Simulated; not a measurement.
# LaAgGe2, a known structure type with other elements, at an estimated volume

```xyz
8
Lattice="4.0807 0.0047 -0.0095 0.0047 4.0899 -0.0174 -0.0234 -0.0431 10.0311" Properties=species:S:1:pos:R:3 pbc="T T T"
Ag    2.9989    0.9426    0.0648
Ag    0.7628    3.1261    9.6928
La    1.1240    0.7627    7.6249
La    2.9723    3.2115    2.1918
Ge    1.1659    0.7442    3.2250
Ge    2.9588    3.0209    6.8711
Ge    3.0952    0.9194    5.0318
Ge    0.9177    3.2392    4.7266
```

Method: r2SCAN, no spin polarisation; PAW, plane waves to 500 eV, 5×5×2 (shifted by 0, 0.5, 0 steps) mesh, cold occupations (width 0.0248 eV), atoms fixed.

Task: What happens at the Fermi level?

Result: It is a metal, with about 4.9 states/eV a cell as the mean within 0.25 eV of the Fermi level, mostly La d (38 %) and Ge p (34 %).

Task: Is it stable against the elements?

Result: 0.17 eV an atom against the elements' usual phases (free molecules for gases, crystals otherwise, with no correction for O₂ or N₂), so at this geometry it isn't bound against them. Relaxing would lower it.

Task: Which atom feels the largest force, and which way?

Result: The largest is on Ge5: 4.86 eV/Å, components (-0.89, 4.43, -1.82). It makes 153° with the line to a nearest neighbour, Ge8 at 2.22 Å, pointing away from it.

Task: Is the cell too large or too small?

Result: The pressure is 13.8 GPa (compression positive), so with the atoms held at these fractions the cell would first expand; the forces are large, so a full relaxation may end otherwise. The principal stresses 6.8, 15.1, 19.5 GPa differ, so its shape would change too.

Task: What do density and ELF say about some of the short contacts?

Result: Ge–Ge at 2.22 Å: least valence density 0.64 e/Å³ and ELF 0.57 there. La–Ge at 2.63 Å: least valence density 0.44 e/Å³ and ELF 0.39 there. Ag–Ag at 2.66 Å: least valence density 0.34 e/Å³ and ELF 0.20 there. These are pseudo-fields; inside the PAW spheres they differ from the all-electron ones.

Origin: a known structure type with other elements, at an estimated volume, so it need not be a known compound. Caveats: the k mesh is coarse if the cell is a metal; atoms or cell far from equilibrium; f levels without a U or exact exchange are poorly placed.

Run time: the run behind this (8 atoms in its input) took 94 s on one thread (processor not recorded). The program was a development build.
